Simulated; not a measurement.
# NiAl/LiH/NiAl under bias, part 4 of 5

What current flows through NiAl/LiH/NiAl, and is the curve linear and symmetric? Both electrodes are NiAl B2(001); the barrier is LiH rock salt(001) (non-polar). In the first transport cell, after relaxation, the nearest pair of electrode and barrier is Ni–Li at 3.10 Å, along the normal, at the lower face and Ni–Li at 3.10 Å, along the normal, at the upper one. All share a net of side 2.863 Å, which strains the lower electrode by -0.9 % and the barrier by +1.0 %, against typed lattice constants near PBE's. The first steps treat the bulk electrodes alone.

PBE DFT, plane waves, PAW files (the session's first sound run).

So far. Step 3 (Relaxation): The largest force component on a free atom ends at 0.014 eV/Å. At one or more of this run's solves the program warned of density in the dipole ramp over its bound, where dipole, forces and levels can be off. Step 4 (The voltage sweep): All 5 points reached self-consistency. On every other mesh point the currents change by up to 0 %. The leads' potential repeats within 27 meV.

### 5. The open system: T(E)

This step: PBE DFT, plane waves, PAW files; ballistic transmission by layer matching between semi-infinite leads.

The relaxed core is set between ideal electrode layers (this cell holds 3 atomic planes between the electrodes; where that differs from the relaxed slab, whole periods were copied in or cut out without a new relaxation), which the solver continues as semi-infinite leads. A wide energy window on a coarse mesh (12×12) shows where the Fermi level lies against the barrier's bands; the projected density of states shows how far the metals' states reach in.

The input, input.yaml:

```yaml
crystal:
  lattice:
    - [2.863, 0.0, 0.0]
    - [0.0, 2.863, 0.0]
    - [0.0, 0.0, 64.9490408847]
  atoms:
    - { symbol: Ni, position: [0.0, 0.0, 0.1077768032] }
    - { symbol: Al, position: [0.5, 0.5, 0.1303951789] }
    - { symbol: Ni, position: [0.0, 0.0, 0.1530135545] }
    - { symbol: Al, position: [0.5, 0.5, 0.1756319301] }
    - { symbol: Ni, position: [0.0, 0.0, 0.1982503058] }
    - { symbol: Al, position: [0.5, 0.5, 0.2208686814] }
    - { symbol: Ni, position: [0.0, 0.0, 0.243487057] }
    - { symbol: Al, position: [0.5, 0.5, 0.2661054327] }
    - { symbol: Ni, position: [0.0, 0.0, 0.2887238083] }
    - { symbol: Al, position: [0.5, 0.5, 0.3113421839] }
    - { symbol: Ni, position: [0.0, 0.0, 0.3339605596] }
    - { symbol: Al, position: [0.5, 0.5, 0.3565789352] }
    - { symbol: Ni, position: [0.0, 0.0, 0.3791973108] }
    - { symbol: Al, position: [0.5, 0.5, 0.4018156865] }
    - { symbol: Ni, position: [0.0, 0.0, 0.4221314842] }
    - { symbol: H, position: [0.5, 0.5, 0.4696572433] }
    - { symbol: Li, position: [0.0, 0.0, 0.4697902487] }
    - { symbol: H, position: [0.0, 0.0, 0.4999577149] }
    - { symbol: Li, position: [0.5, 0.5, 0.5000425257] }
    - { symbol: H, position: [0.5, 0.5, 0.5303429894] }
    - { symbol: Li, position: [0.0, 0.0, 0.5302099892] }
    - { symbol: Ni, position: [0.0, 0.0, 0.5778685258] }
    - { symbol: Al, position: [0.5, 0.5, 0.5981843135] }
    - { symbol: Ni, position: [0.0, 0.0, 0.6208026892] }
    - { symbol: Al, position: [0.5, 0.5, 0.6434210648] }
    - { symbol: Ni, position: [0.0, 0.0, 0.6660394404] }
    - { symbol: Al, position: [0.5, 0.5, 0.6886578161] }
    - { symbol: Ni, position: [0.0, 0.0, 0.7112761917] }
    - { symbol: Al, position: [0.5, 0.5, 0.7338945673] }
    - { symbol: Ni, position: [0.0, 0.0, 0.756512943] }
    - { symbol: Al, position: [0.5, 0.5, 0.7791313186] }
    - { symbol: Ni, position: [0.0, 0.0, 0.8017496942] }
    - { symbol: Al, position: [0.5, 0.5, 0.8243680699] }
    - { symbol: Ni, position: [0.0, 0.0, 0.8469864455] }
    - { symbol: Al, position: [0.5, 0.5, 0.8696048211] }
    - { symbol: Ni, position: [0.0, 0.0, 0.8922231968] }
kpoints:
  mp_grid: { grid: [10, 10, 1] }
scf:
  occupations: { method: fermi_dirac, width: 0.1 }
  max_iter: 150
hamiltonian:
  xc: pbe
output:
  transmission:
    kmesh: [12, 12]
    e_range: [-2, 3]
    de: 0.1
    leads: [[6, 8], [28, 30]]
  dos: { projected: true, e_range: [-6, 5], de: 0.05 }
  write_potential: true
  write_density: true
  volumetric_format: npy
```

Command:

```
$ dft run input.yaml --threads 4 --pin off --max-ram 16384MiB --backend cpu --events-out ev --progress --plain --runs-dir out
```

Numbers of over 12 decimals in the logs are rounded to 6 here.

Log:

```text
[...]
Crystal: 36 atoms, lattice volume = 532.372 Å³
Basis set: ecut = 420 eV, 10421 PW (Γ)
Bands: 207, of which v1, the nominal top of the filled ones, is band 171 counted from 1 (170 counted from 0)
Symmetry: 8 space group operations
[...]
k-points: 21 of 100
[...]
SCF iter   1: F=—  HF=-101638.844830 eV  |F-HF|=—  |Δ(HF+E_count)|=         —  Δρ=7.04e-3  dr2=6.69e0  ethr=1.77e-3  ⟨swp⟩=8.7  Hψ=20166  notcnv=0  defer=145
[...]
SCF iter  10: F=-101638.787952 eV  HF=-101638.787952 eV  |F-HF|=6.99e-8  |Δ(HF+E_count)|=   1.23e-7  Δρ=3.60e-6  dr2=7.16e-8  ethr=2.92e-11  ⟨swp⟩=14.1  Hψ=18686  notcnv=0
SCF 1 converged in 10 iterations: F = -101638.787952 eV  dr2 = 7.16e-8
[...]
transmission: 156 of 1512 steps passed
transmission: 310 of 1512 steps passed
[...]
transmission: 1512 of 1512 steps passed
[...]
SCF converged after 10 iterations
Free energy (F): -101638.787952 eV
[...]
Internal energy: -101638.286770 eV  (E = F + TS)
E sigma→0 (E₀):  -101638.537361 eV
Entropy (-TS):   -0.501182 eV (-13.922 meV/atom)
Fermi energy:    8.534620 eV
[...]
--- Band table (eV; the first three rows and the last of 21) ---
  k-point 0: bands = [... 167 lower, 8.0127, 8.0127, 8.1039, 8.2370, 8.3882, 8.9213, 9.0226, 9.8685, ... 32 higher]
  k-point 1: bands = [... 167 lower, 7.9610, 7.9728, 8.1503, 8.3562, 8.4842, 9.0809, 9.1764, 10.0408, ... 32 higher]
  k-point 2: bands = [... 167 lower, 7.9908, 8.1492, 8.2536, 8.6442, 8.7260, 9.4349, 9.5058, 10.2963, ... 32 higher]
  k-point 20: bands = [... 167 lower, 9.1548, 9.1549, 9.1549, 9.9048, 9.9048, 9.9054, 9.9054, 10.1455, ... 32 higher]
--- Transmission ---
  basis      : 69 plane waves across, 54 finite elements along
  points     : 28, standing for a mesh of 12 x 12
  energies   : 51 from -2.000000 to 3.000000 eV about the Fermi level, 0.100000 eV apart; the leads are filled to 0.000000 eV, and channels, transmission and decay are at 0.000000 eV
  crystal 0  : Al1Ni1, at the sites [6, 8], period 2.9381 Å, over 20.57 Å; its Hamiltonian steps by up to 9.5 meV
    offset         : up to 0.0000 Å between an atom of the period and one for which it stands
    channels       : 9.930556e-1 a spin
    conductance    : none, the energies end too early or step too widely for 300 K: set another output.transmission.e_range or a lower de, or, where they end at an eighth of basis.ecutwfc, a higher one
    slowest decay  : 0.1710 /Å at (0.5000, 0.2500)
  crystal 1  : Ni1Al1, at the sites [28, 30], period 2.9381 Å, over 20.57 Å; its Hamiltonian steps by up to 9.5 meV
[...]
channels       : 9.930556e-1 a spin
[...]
slowest decay  : 0.1710 /Å at (0.5000, 0.2500)
  junction   : crystal 0 to crystal 1, 17.24 to 47.71 Å
    transmission   : 6.331810e-2 a spin
[...]
```

Run time: 4 min. Hardware: 4 threads of Arm Neoverse V1, shared host; peak memory 3.9 GiB.

This step gave:

* level to which the leads are filled: 0 eV from the Fermi level
* transmission at the Fermi level (a spin, zone mean): 0.06332
* channels of the lower lead: 0.9931
* channels of the upper lead: 0.9931
* potential step in the lower lead: 9.5 meV
* potential step in the upper lead: 9.5 meV

One spin. Table of transmission, zone mean by energy, zero at the Fermi level:

```csv
energy (eV),"transmission, zone mean"
-2.00,0.0673
-1.80,0.148
-1.70,0.102
-1.50,0.0974
-1.30,0.108
-1.10,0.0188
-1.00,0.00488
-0.80,0.0241
-0.60,0.121
-0.40,0.179
-0.30,0.164
-0.10,0.0870
0.00,0.0633
0.10,0.0484
0.20,0.0387
0.40,0.0278
0.60,0.0225
0.80,0.0199
0.90,0.0192
1.10,0.0186
1.30,0.0178
1.40,0.0162
1.60,0.0174
1.80,0.0177
2.00,0.0201
2.10,0.0237
2.30,0.0262
2.50,0.0317
2.70,0.0555
2.80,0.0982
3.00,0.0467
```

One spin. Table of open channels, zone mean, lower lead = upper lead by energy, zero at the Fermi level:

```csv
energy (eV),"open channels, zone mean, lower lead = upper lead"
-2.00,1.80
-1.80,2.13
-1.70,1.60
-1.50,0.979
-1.30,0.743
-1.10,0.438
-1.00,0.479
-0.80,0.472
-0.60,1.06
-0.40,1.22
-0.30,1.08
-0.10,0.965
0.00,0.993
0.10,1.02
0.20,1.08
0.40,0.910
0.60,0.854
0.80,0.715
0.90,0.715
1.10,0.715
1.30,0.632
1.40,0.535
1.60,0.562
1.80,0.542
2.00,0.688
2.10,0.743
2.30,1.19
2.50,1.34
2.70,1.54
2.80,1.62
3.00,1.57
```

Transmission over k1 and k2. At 0.0000 eV from the Fermi level; zeros and values more than six decades under the largest are shown at that floor.

log10 of the mean of each cell; the least values stand at a floor. Values, 12 rows by 12 columns:
```
-4.6 -3.9 -5.8 -4.2 -6.5 -6.5 -6.5 -6.5 -6.5 -4.2 -5.8 -3.9
-6.5 -5.8 -2.8 -2.5 -2.3 -2.1 -2.1 -2.1 -2.3 -2.5 -2.8 -5.8
-6.5 -4.2 -2.5 -1.6 -1.2 -1.0 -0.9 -1.0 -1.2 -1.6 -2.5 -4.2
-6.5 -6.5 -2.3 -1.2 -0.7 -0.6 -0.6 -0.6 -0.7 -1.2 -2.3 -6.5
-6.5 -6.5 -2.1 -1.0 -0.6 -0.5 -0.5 -0.5 -0.6 -1.0 -2.1 -6.5
-6.5 -6.5 -2.1 -0.9 -0.6 -0.5 -0.5 -0.5 -0.6 -0.9 -2.1 -6.5
-6.5 -6.5 -2.1 -1.0 -0.6 -0.5 -0.5 -0.5 -0.6 -1.0 -2.1 -6.5
-6.5 -6.5 -2.3 -1.2 -0.7 -0.6 -0.6 -0.6 -0.7 -1.2 -2.3 -6.5
-6.5 -4.2 -2.5 -1.6 -1.2 -1.0 -0.9 -1.0 -1.2 -1.6 -2.5 -4.2
-6.5 -5.8 -2.8 -2.5 -2.3 -2.1 -2.1 -2.1 -2.3 -2.5 -2.8 -5.8
-4.6 -3.9 -5.8 -4.2 -6.5 -6.5 -6.5 -6.5 -6.5 -4.2 -5.8 -3.9
-6.3 -4.6 -6.5 -6.5 -6.5 -6.5 -6.5 -6.5 -6.5 -6.5 -6.5 -4.6
```
Columns: k1 (b1) from -0.5 to 0.417; rows upwards: k2 (b2) from -0.5 to 0.417.

Open channels of the lower lead over k1 and k2. At 0.0000 eV from the Fermi level.

Ten even steps from '0' (0.00) to '9' (2.00):
```
995900000959
955559995555
095555555559
005555555550
009555555590
009555555590
009555555590
005555555550
095555555559
955559995555
995900000959
999000000099
```
Columns: k1 (b1) from -0.5 to 0.417; rows upwards: k2 (b2) from -0.5 to 0.417.

Projected DOS an atom over height of the atomic layer and energy from the Fermi level. Layers: Ni Al Ni Al Ni Al Ni Al Ni Al Ni Al Ni Al Ni LiH LiH LiH Ni Al Ni Al Ni Al Ni Al Ni Al Ni Al Ni Al Ni; projections on atoms miss part of the total, and the computed bands can run out at the top of the range; a column is the mean of 3 neighbouring layers, the last of those left over.

Values in states/eV, 22 rows by 11 columns, each cell a mean:
```
0.24 0.33 0.23 0.32 0.23 0.08 0.23 0.32 0.23 0.33 0.24
0.29 0.38 0.30 0.39 0.26 0.09 0.26 0.39 0.30 0.38 0.29
0.25 0.37 0.26 0.35 0.21 0.04 0.21 0.35 0.26 0.37 0.25
0.34 0.40 0.28 0.42 0.28 0.05 0.28 0.42 0.28 0.40 0.34
0.41 0.39 0.41 0.38 0.35 0.04 0.35 0.38 0.41 0.39 0.41
0.27 0.28 0.34 0.27 0.32 0.03 0.32 0.27 0.34 0.28 0.27
0.20 0.19 0.19 0.20 0.21 0.02 0.21 0.20 0.19 0.19 0.20
0.21 0.15 0.12 0.15 0.20 0.01 0.20 0.15 0.12 0.15 0.21
0.34 0.25 0.23 0.26 0.31 0.02 0.31 0.26 0.23 0.25 0.34
0.52 0.34 0.37 0.34 0.49 0.02 0.49 0.34 0.37 0.34 0.52
0.78 0.48 0.69 0.50 0.75 0.05 0.75 0.50 0.69 0.48 0.78
2.68 0.44 0.66 0.42 1.55 0.15 1.55 0.42 0.66 0.44 2.68
1.83 0.32 0.58 0.33 2.69 0.20 2.69 0.32 0.58 0.32 1.83
3.08 2.04 3.87 2.06 3.06 0.27 3.06 2.05 3.87 2.04 3.08
1.91 1.49 2.70 1.46 1.90 0.33 1.90 1.46 2.70 1.49 1.91
1.15 0.91 1.44 0.96 1.33 0.25 1.33 0.96 1.44 0.91 1.15
0.77 0.93 1.32 0.89 0.76 0.24 0.76 0.89 1.32 0.93 0.77
0.68 0.82 0.96 0.85 0.75 0.17 0.75 0.85 0.96 0.82 0.68
0.33 0.44 0.48 0.43 0.35 0.12 0.35 0.43 0.48 0.44 0.33
0.28 0.37 0.33 0.37 0.28 0.11 0.28 0.37 0.33 0.37 0.28
0.25 0.33 0.30 0.34 0.25 0.05 0.25 0.34 0.30 0.33 0.25
0.21 0.32 0.25 0.31 0.21 0.00 0.21 0.31 0.25 0.32 0.21
```
Columns: height of the atomic layer (Å) from 8.47 to 56.5 (not evenly spaced); rows upwards: energy from the Fermi level (eV) from -6 to 5.

At the Fermi level the transmission is 0.063, as a zone mean for one spin on this coarse mesh. At the Fermi level the layers of this cell's barrier hold from 0.016 to 0.033 states an eV and atom. In the worse lead the potential repeats within 9.5 meV, which the program lets pass.

(Continued in part 5 of 5.)

[Logs are printed without paths, hosts, clocks, repeated set-up lines and the standing remarks that a program may print on its own settings, such as how far it seeks lower states.]

[Hosts, paths, dates, database ids (printed as entryN), source tags and the programs' standing remarks are cut or masked in the printed files.]
